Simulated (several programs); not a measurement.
**LaYN₂ (ordering on wurtzite) from semi-empirical methods to plane-wave DFT**

An ordered 4-atom cell of LaYN₂ on the wurtzite lattice (P3m1), relaxed with r2SCAN in the unnamed code, was computed with several methods. Space group P3m1 (No. 156), trigonal; conventional cell a = 4.052 Å, c = 5.543 Å, 19.70 Å³ an atom. Y has 4 N at 2.25–2.36 Å; La has 4 N at 2.38–2.55 Å; N has 1 Y at 2.25 Å and 3 La at 2.38 Å; N has 3 Y at 2.36 Å and 1 La at 2.55 Å. Values at 0 K without nuclear motion; spin polarisation is off, and the phase may be a hypothetical one.

```yaml
crystal:
  lattice:
    - [4.05155, 0.00000, 0.00000]
    - [-2.02578, 3.50875, 0.00000]
    - [0.00000, 0.00000, 5.54344]
  atoms:
    - { symbol: Y, position: [0.33333, 0.66667, 0.97675] }
    - { symbol: La, position: [0.66667, 0.33333, 0.46486] }
    - { symbol: N, position: [0.33333, 0.66667, 0.38338] }
    - { symbol: N, position: [0.66667, 0.33333, 0.92500] }
```

Gaps and times are for a single point on this cell; volume and bulk modulus come from each method's own relaxation or energy curve at fixed shape, which is too stiff where a cell has free coordinates or axes. Times are rough, from shared hosts (AMD EPYC 9R45 96-Core Processor; Arm Neoverse V1). A dagger marks a closed or tiny gap in a crystal that DFT finds insulating: a failure of the method or a wrong SCF state. A double dagger marks a value from a curve with shape and coordinates held. PM7 (MOPAC), GFN1-xTB (tblite) treat a cluster of cells at its zone centre, which samples few k points: where these miss a band edge, the gap comes out too large for that reason alone. Gaps from k meshes are read at a limited set of points (mesh, symmetry points, PBE's band edges), so each method's own least gap may be somewhat smaller. xTB and the PM methods were fitted mostly to molecules, and can miss a solid's gap by electronvolts. Times of the plane-wave ladder aren't listed, since it ran on unlike processors and cards. d marks a direct gap, i an indirect one (no mark: not told apart), a dash a value that wasn't computed or didn't pass its checks.

```csv
method,kind,gap (eV),own volume (Å³/atom),bulk modulus (GPa),atoms computed,processor time
light PBE (260 eV and a coarse mesh),light plane-wave,1.80 i,–,–,4,2.4 s
GFN1-xTB (tblite),tight binding,0.00†,–,–,cluster,–
PBE,semilocal,1.81 i,19.92,105‡,4,–
PBE+SOC,semilocal,1.69 i,–,–,4,–
r2SCAN,semilocal,2.16 i,19.70,112‡,4,–
PM7 (MOPAC),semi-empirical,3.01,–,–,cluster,–
HSE06,hybrid,2.81 i,–,–,4,–
PBE0,hybrid,3.50 i,–,–,4,–
```

Against HSE06 (2.81 eV) and with closed or daggered gaps left aside, the nearest gap at the points sampled is that of PM7 (MOPAC) (+0.20 eV) and the farthest that of PBE+SOC (-1.12 eV). HSE06 is only a yardstick of convenience, and nearness to it can be luck.

Runs without a result: GFN2-xTB (tblite) (single point), GLLB-SC (GPAW) (single point), PBE/single zeta (GPAW) (single point).

Only the rows marked +SOC include spin-orbit coupling.
